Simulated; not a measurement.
**GaF3, a known structure type with other elements, at an estimated volume**

```yaml
crystal:
  lattice:
    - [0.00000, -2.87578, 4.23813]
    - [2.33038, -1.68505, -4.23813]
    - [3.29786, 1.68505, 4.23813]
  atoms:
    - { symbol: Ga, position: [0.00000, 0.00000, 0.00000] }
    - { symbol: Ga, position: [0.50000, 0.50000, 0.50000] }
    - { symbol: F, position: [0.41700, 0.91700, 0.75000] }
    - { symbol: F, position: [0.08300, 0.25000, 0.75000] }
    - { symbol: F, position: [0.75000, 0.58300, 0.75000] }
    - { symbol: F, position: [0.58300, 0.08300, 0.25000] }
    - { symbol: F, position: [0.91700, 0.75000, 0.25000] }
    - { symbol: F, position: [0.25000, 0.41700, 0.25000] }
```

Single point with LDA, spin-orbit coupling. Cutoff 420 eV, PAW datasets, 5×5×5 Γ-centred k mesh, fermi-dirac filling (width 0.1 eV).

The state carries no moments; the state need not be the lowest.

- Charges: Bader charges in e: Ga +2.00, F -0.67. In the mean Ga gives up most and F takes most.
- Electronic structure: The gap is 2.67 eV, indirect (the least direct gap found is 2.68 eV).
- Forces: The largest is on F8 (and as large on other atoms): 1.56 eV/Å, components (-0.71, 0.51, 1.29). It makes 66° with the line to a nearest neighbour, Ga2 at 2.09 Å.
- Stress: The pressure is -25.2 GPa (compression positive), so with the atoms held at these fractions the cell would first shrink; the forces are large, so a full relaxation may end otherwise.

Origin: a known structure type with other elements, at an estimated volume, so it need not be a known compound. Caveats: atoms or cell far from equilibrium.

Timing: the run behind this (8 atoms in its input) took 80 s of wall time on 4 threads (processor not recorded). The program was a development build.
